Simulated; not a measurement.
Calculated with an electronic-structure code: K3ClO, relaxation

The input file (plane waves):

```yaml
crystal:
  lattice:
    - [5.123779, 0.0, 0.0]
    - [0.0, 5.123779, 0.0]
    - [0.0, 0.0, 5.123779]
  atoms:
    - { symbol: O, position: [0.0, 0.0, 0.0] }
    - { symbol: Cl, position: [0.5, 0.5, 0.5] }
    - { symbol: K, position: [0.5, 0.0, 0.0] }
    - { symbol: K, position: [0.0, 0.5, 0.0] }
    - { symbol: K, position: [0.0, 0.0, 0.5] }
  symmetry: { tolerance: 0.0003 }
kpoints:
  mp_grid: { grid: [5, 5, 5], shift: [0, 0, 0] }
magnetization:
  spin_polarized: false
scf:
  occupations: { method: gaussian, width: 0.0402 }
  lower_state_search: "off"
hamiltonian:
  pseudopotentials: { kind: paw }
  xc: pbe
basis:
  ecutwfc: 420
  fft_grid_basis: typed
relax:
  max_steps: 40
  cell: { p_target: 0.0 }
output:
  forces: true
  stress: true
  eigenvalues: true
  bader: true
  populations: true
  elf: true
  write_potential: true
  volumetric_format: npy
  dos:
    e_range: [-12, 8]
    de: 0.05
    projected: { site_lists: { Cl: [Cl], K: [K], O: [O] } }
checkpoint:
  read: saved_state
```

Run with:

```bash
dft run input.yaml --threads 2 --pin off --max-ram 3584MiB --backend cpu --events-out ev --progress --plain --runs-dir out
```

Origin of the cell: a known structure type with other elements, at an estimated volume, so it need not be a known compound.

The saved state is a converged single point of the same cell.

Steps («new basis» is an SCF on plane waves selected anew at the same cell):

| step | ΔF (meV/atom) | max force component (eV/Å) | P (GPa) | volume (Å³) | SCF iterations | step was |
| --- | --- | --- | --- | --- | --- | --- |
| 1 | 0.0 | 0.000 | 1.23 | 134.52 | 5 | accepted |
| 2 | -4.4 | 0.000 | 0.26 | 139.98 | 6 | accepted |
| 3 | -4.5 | 0.000 | 0.02 | 141.56 | 6 | accepted |
| 4 | -5.5 | 0.000 | 0.08 | 141.56 | 7 | new basis |
| 5 | -5.5 | 0.000 | 0.01 | 142.07 | 6 | accepted |
| 6 | -5.5 | 0.000 | 0.01 | 142.07 | 7 | new basis |

The starting structure.

Space group Pm-3m (No. 221); the run's cell has a = 5.124 Å, b = 5.124 Å, c = 5.124 Å, α = 90.00°, β = 90.00°, γ = 90.00°. Shortest distances: K–O 2.56 Å.

The relaxed structure.

Space group Pm-3m (No. 221); the run's cell has a = 5.218 Å, b = 5.218 Å, c = 5.218 Å, α = 90.00°, β = 90.00°, γ = 90.00°. Shortest distances: K–O 2.61 Å.

```yaml
crystal:
  lattice:
    - [5.21800, 0.00000, 0.00000]
    - [0.00000, 5.21800, 0.00000]
    - [0.00000, 0.00000, 5.21800]
  atoms:
    - { symbol: O, position: [0.00000, 0.00000, 0.00000] }
    - { symbol: Cl, position: [0.50000, 0.50000, 0.50000] }
    - { symbol: K, position: [0.50000, 0.00000, 0.00000] }
    - { symbol: K, position: [0.00000, 0.50000, 0.00000] }
    - { symbol: K, position: [0.00000, 0.00000, 0.50000] }
```

* Free energy lowered by: 5.5 meV/atom
* Volume change: 5.62 %
* Final pressure: 0.01 GPa
* Relaxation steps listed: 6
* Gap on the mesh: 0.99 eV

Caveats: the relaxation held the start's symmetry, so the end may be a saddle point.

Time: 25 s on 2 threads of AMD EPYC 7R43 64-Core Processor (Zen 3), on a shared host, peak memory 0.45 GiB, from a saved density.
